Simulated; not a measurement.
All numbers below come from an electronic-structure code, DFT PBE, scalar-relativistic, plane waves, PAW, and for the lanthanide a 4f-in-core norm-conserving potential. All cells share a 660 eV cutoff and Γ-centred k meshes spaced about 0.3 Å⁻¹ or finer (0.25 for metals, 2π included). No spin polarisation.

These are static total energies at zero pressure.

Two relaxed structures of Nd2BeCl:

A. Space group P-3m1 (No. 164), trigonal, a = 3.801 Å, c = 7.995 Å. Around Nd lie 3 Be at 2.85 Å, 3 Cl at 3.10 Å, 6 Nd at 3.80 Å and 3 Nd at 4.24 Å; around Be lie 6 Nd at 2.85 Å; Cl has 6 Nd at 3.10 Å.

B. Space group P4/mmm (No. 123), tetragonal, a = 3.425 Å, c = 8.001 Å. Nd is surrounded by 4 Be at 2.99 Å, 4 Cl at 3.30 Å and 5 Nd at 3.43–3.52 Å; Be is surrounded by 8 Nd at 2.99 Å, 4 Be at 3.43 Å and 2 Cl at 4.00 Å; Cl has 8 Nd at 3.30 Å, 4 Cl at 3.43 Å and 2 Be at 4.00 Å.

Question: Which is lower in energy, and by how much?

Answer: A is lower, by 10 meV/atom. A has space group P-3m1 (No. 164), 25.0 Å³/atom and no gap on its mesh; B has space group P4/mmm (No. 123), 23.5 Å³/atom and no gap. Counting Be or Nd atoms around Cl (for each partner element, those within 1.25 times its shortest distance or 1.15 times the sum of covalent radii, where it is the nearest in units of that sum or under 1.3), A has Cl 6 and B has Cl 8. The lower one is the more open, so pressure narrows the difference. Both come from trial cells of a structure search, whose lowest cell (I4_1/amd, 24.5 Å³/atom) lies 86 meV/atom below the lower of the two.

For metals, differences of a few meV/atom aren't resolved. In P-3m1, P4/mmm an odd number of valence electrons (the lanthanide is held trivalent, its 4f shell in the core) allows no gap without spin; another valence of the lanthanide, a larger cell or a magnetic state could open one. Cells relaxed within their symmetry can be saddle points. Some candidate types were left out of the draw beforehand, so a known form may be missing.

The lanthanide is trivalent by construction, without f bands, f moments or other valences.

Cost: 3 of the runs behind this (PBE cell relaxation; inputs of 4 to 8 atoms) took 82 s to 4 min of wall time each, on one thread of Arm Neoverse V2. Launch command: `dft run input.yaml --threads 1 --pin off --max-ram 2816MiB --backend cpu --events-out ev --progress --plain --runs-dir out`. The hosts were shared, and the program was a development build.
